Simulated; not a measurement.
Computed with an electronic-structure code (plane waves, PAW, 420 eV cutoff): PBEsol, scalar-relativistic, no spin polarisation, Γ-centred 8×8×10 mesh, 0.05 eV Gaussian smearing; PAW files: the program's generated set soft_2.

A crystal of composition XN, relaxed at this level of theory, gives this pattern between 10° and 80°.

Cu Kα1 powder pattern (kinematic, no thermal factors).
2θ (°) (relative intensity): 29.96 (49), 33.98 (100), 40.32 (2), 42.88 (34), 54.24 (5), 55.80 (47), 62.26 (10), 63.21 (20), 70.62 (9), 71.51 (9), 72.86 (11)

Task: Which lattice and cell does the pattern come from?

Result: Tetragonal, space group P4/nmm (No. 129), a = 4.214 Å, b = 4.214 Å, c = 3.379 Å, α = 90.00°, β = 90.00°, γ = 90.00°. The line positions fix the lattice at most, not the space group, and lines under 1 % of the strongest aren't listed; this is the group of the computed cell.

The calculation on XN, where X is one element, gave:

```json
{
 "Band gap": "1.03 eV",
 "Smallest direct gap": "1.36 eV",
 "Formation energy from the elements (0 K, uncorrected)": "-1.36 eV/atom",
 "Bulk modulus (Birch–Murnaghan)": "56 GPa"
}
```

Sites: X on 2c, N on 2a.

Task: Which element is X?
A. Zr
B. Nb
C. Y
D. Sr

Result: C. X is Y, so the compound is YN.

This is a trial structure; measured cells of the compound in the Crystallography Open Database are in space group Fm-3m (rock salt).

Semilocal functionals underestimate band gaps, commonly by a third or more.

Wall time of the runs with 4 atoms in the input, where recorded: PBEsol single point, 12 s; PBEsol fixed-volume relaxation (4 runs), 14 to 19 s each. They ran on 4 threads (processor not recorded). The times give a sense of scale, and aren't a controlled comparison. The program was a development build.
